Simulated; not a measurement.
## Calculated core-level photoemission for ScB12

Cell: an entry of the Crystallography Open Database (COD), its atoms then relaxed with PBE in this cell; a hole's nearest image is 5.2 Å away.

Space group Fm-3m (No. 225); a = 7.4020 Å.

```csv
site,Wyckoff,site symmetry,x,y,z
Sc1,4a,m-3m,0.0000,0.0000,0.0000
B2,48i,m.m2,0.5000,0.6693,0.6693
```

One atom of each set is listed; the run and its k-mesh use a cell of 13 atoms with edges of 5.23, 5.23, 5.23 Å.

Level of theory: DFT, PBE, plane waves and PAW, scalar-relativistic, 420 eV cutoff, Γ-centred 6×6×6 k-points, Fermi–Dirac smearing 0.05 eV.

Each value is a total-energy difference between the cell with one core hole and the ground state (ΔSCF), counted from the Fermi energy. 

(1) Give the Sc 2p, B 1s lines of each distinct site.

Absolute PBE values can be off by an eV or more. Multiplets, satellites and widths aren't calculated.

Answers

(1) 

| line | atom | first shell | E_B (eV) | j = l + ½ / j = l − ½ (eV) |
| --- | --- | --- | --- | --- |
| Sc 2p | 1 | 24 B at 2.75 Å | 399.0 | 397.5 / 402.0 |
| B 1s | 2 | 5 B at 1.69–1.77 Å; also 2 Sc at 2.75 Å | 187.1 | – |

For p, d and f shells E_B is the weighted mean of the two lines, whose splitting comes from the free atom's Dirac orbitals.

Run time: the run behind this (13 atoms in its input) took 74 s of wall time on one thread of Arm Neoverse V1. Command: `dft run input.yaml --threads 1 --pin off --max-ram 2560MiB --backend cpu --events-out ev --progress --plain --runs-dir out`. The host was shared, and the program was a development build.
